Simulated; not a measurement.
**YN: density of states with PBE**

YN:

```
Y N
1.0
     3.35489    0.00000    0.00000
    -1.67744    2.90542    0.00000
     0.00000    0.00000    3.05272
Y N
1 1
Direct
  0.66667 0.33333 0.00000
  0.33333 0.66667 0.50000
```

The cell was built by a generator and needn't be a form met in nature.

* Program: an electronic-structure code
* Task: density of states
* Functional: PBE
* Potentials or basis: all-electron PAW datasets made for the crystal
* Cutoff: 260 eV (chosen from the basis error)
* k mesh: 9 × 9 × 9
* Occupations: fermi-dirac, width 0.05 eV
* Spin: no spin polarisation

The pressure is 0.0 GPa. The band gap on the k mesh is 0.12 eV, direct.

Levels at points of the mesh, in eV from the valence-band top:
```csv
k point,band 6,band 7,band 8,band 9,band 10
"(0.00, 0.00, 0.00)",-1.63,-1.63,0.00,0.12,3.07
```

States per cell in windows of 1 eV (zero at the valence-band top; states under -8 eV left out):
```
from (eV)  total
     -8.0   0.00
     -7.0   0.00
     -6.0   0.00
     -5.0   0.02
     -4.0   1.64
     -3.0   1.20
     -2.0   2.82
     -1.0   0.31
      0.0   0.21
      1.0   1.01
      2.0   0.77
      3.0   0.23
      4.0   1.48
      5.0   2.11
      6.0   1.65
      7.0   0.54
```

It took 7 s on 1 thread of Arm Neoverse V2, with other jobs on the host, peak memory 0.39 GiB.

Caveat: the program warned that the printed levels may be off, so bands, gaps and densities of states are rough; an odd mesh through Γ misses points on the zone boundary, where band edges often lie.
